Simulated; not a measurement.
Level of theory: DFT PBE, scalar-relativistic, plane waves, PAW. All cells share a 420 eV cutoff and Γ-centred k meshes spaced at most about 0.3 Å⁻¹ (about 0.25 or finer for metals, 2π included). No spin polarisation.

These are static total energies at zero pressure.

Question: Which of these relaxed structures of CdTeSe4 is the lowest in energy?
A.

Space group P4/mmm (No. 123). a = 3.828 Å, b = 3.828 Å, c = 10.957 Å, α = 90.00°, β = 90.00°, γ = 90.00°
| atom | site | symmetry | x | y | z |
| --- | --- | --- | --- | --- | --- |
| Cd | 1b | 4/mmm | 0.0000 | 0.0000 | 0.5000 |
| Te | 1a | 4/mmm | 0.0000 | 0.0000 | 0.0000 |
| Se | 2h | 4mm | 0.5000 | 0.5000 | 0.3661 |
| Se | 2h | 4mm | 0.5000 | 0.5000 | 0.8575 |

B.

Space group P6/mmm (No. 191). a = 4.763 Å, b = 4.763 Å, c = 7.328 Å, α = 90.00°, β = 90.00°, γ = 120.00°
```
atom  site  symmetry       x       y       z
  Cd    1a     6/mmm  0.0000  0.0000  0.0000
  Te    1b     6/mmm  0.0000  0.0000  0.5000
  Se    4h       3m. 0.3333  0.6667  0.7498
```

C.

Space group P6/mmm (No. 191). a = 5.388 Å, b = 5.388 Å, c = 5.656 Å, α = 90.00°, β = 90.00°, γ = 120.00°
| atom | site | symmetry | x | y | z |
| --- | --- | --- | --- | --- | --- |
| Cd | 1a | 6/mmm | 0.0000 | 0.0000 | 0.0000 |
| Te | 1b | 6/mmm | 0.0000 | 0.0000 | 0.5000 |
| Se | 2c | -6m2 | 0.3333 | 0.6667 | 0.0000 |
| Se | 2d | -6m2 | 0.3333 | 0.6667 | 0.5000 |

Answer: A. The next of these, C, lies 36 meV/atom higher. Counting Se or Te atoms around Cd (for each partner element, those within 1.25 times its shortest distance or 1.15 times the sum of covalent radii, where it is the nearest in units of that sum or under 1.3; a plus sign parts groups by distance over the sum of covalent radii; the shortest distance is added where it exceeds 1.18 times the sum of covalent radii): A has Cd 8; C has Cd 2+6; B has Cd 14 from 3.3 Å. A holds Se–Se pairs (shortest 2.45 Å) (bonds between like non-metal atoms; other contacts aren't counted). All come from invented guesses. Even the lowest of the cells shown lies +0.13 eV/atom against the elements.

These runs have no spin–orbit coupling, which can matter for Te. Cells relaxed within their symmetry can be saddle points. Some types were kept out of the candidates beforehand, so the set may lack a known form.
